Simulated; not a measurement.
The calculation used an electronic-structure code, DFT PBE, scalar-relativistic, plane waves, PAW. All cells share a 420 eV cutoff and Γ-centred k meshes spaced at most about 0.3 Å⁻¹ (about 0.25 or finer for metals, 2π included). No spin polarisation.

Each guess is relaxed in cell and atoms at zero pressure, on a coarse mesh first where it starts far from rest and then on a converged one. The steps can't lower the symmetry of the start, but it can rise. Energies are static (0 K, no zero-point motion).

Two unrelaxed guesses for In₂SbSe₃:

A.

Space group P6/mmm (No. 191). a = 6.487 Å, b = 6.487 Å, c = 4.393 Å, α = 90.00°, β = 90.00°, γ = 120.00°
| atom | site | symmetry | x | y | z |
| --- | --- | --- | --- | --- | --- |
| In | 2c | -6m2 | 0.3333 | 0.6667 | 0.0000 |
| Sb | 1a | 6/mmm | 0.0000 | 0.0000 | 0.0000 |
| Se | 3g | mmm | 0.5000 | 0.0000 | 0.5000 |

B.

Space group R-3m:H (No. 166). a = 6.356 Å, b = 6.356 Å, c = 13.437 Å, α = 90.00°, β = 90.00°, γ = 120.00°
```csv
atom,site,symmetry,x,y,z
In,6c,3m,0.3333,0.6667,0.5379
Sb,3b,-3m,0.3333,0.6667,0.1667
Se,9e,.2/m,0.5000,0.5000,0.0000
```

**Question.** Do they relax into the same structure? If not, which is lower?

**Answer.** No. B ends lower, by 0.32 eV/atom. A: P6/mmm at 26.7 Å³/atom → P6/mmm at 28.5 Å³/atom; B: R-3m at 26.1 Å³/atom → R-3m at 29.5 Å³/atom. Counting Se atoms around In and Sb (those within 1.25 times the shortest such distance or 1.15 times the sum of covalent radii; the shortest distance is added where it is long for a bond), the end of A has In 6, Sb 12 from 4.1 Å and the end of B has In 3, Sb 6. End of A. Conventional cell: a = 7.364 Å, c = 3.639 Å. Around In lie 6 Se at 2.80 Å; around Sb lie 2 Sb at 3.64 Å and 12 Se at 4.11 Å; Se has 4 In at 2.80 Å, 6 Se at 3.64–3.68 Å and 4 Sb at 4.11 Å. End of B. Conventional cell: a = 7.735 Å, c = 10.261 Å. Around In lie 3 Se at 2.92 Å and 1 In at 3.09 Å; Sb is surrounded by 6 Se at 2.81 Å; Se is surrounded by 2 Sb at 2.81 Å and 2 In at 2.92 Å.

Ends held by symmetry can be saddle points. Neither end is the lowest form computed: that has space group Pmc2_1 (No. 26) and lies 147 meV/atom below the better end. These runs have no spin–orbit coupling, which can matter for Sb. In R-3m, P6/mmm an odd number of electrons in the primitive cell allows no gap without spin; a larger cell or a magnetic state could open one. Some structure types and database cells were kept out of the candidates from the start, so a known form may be missing.
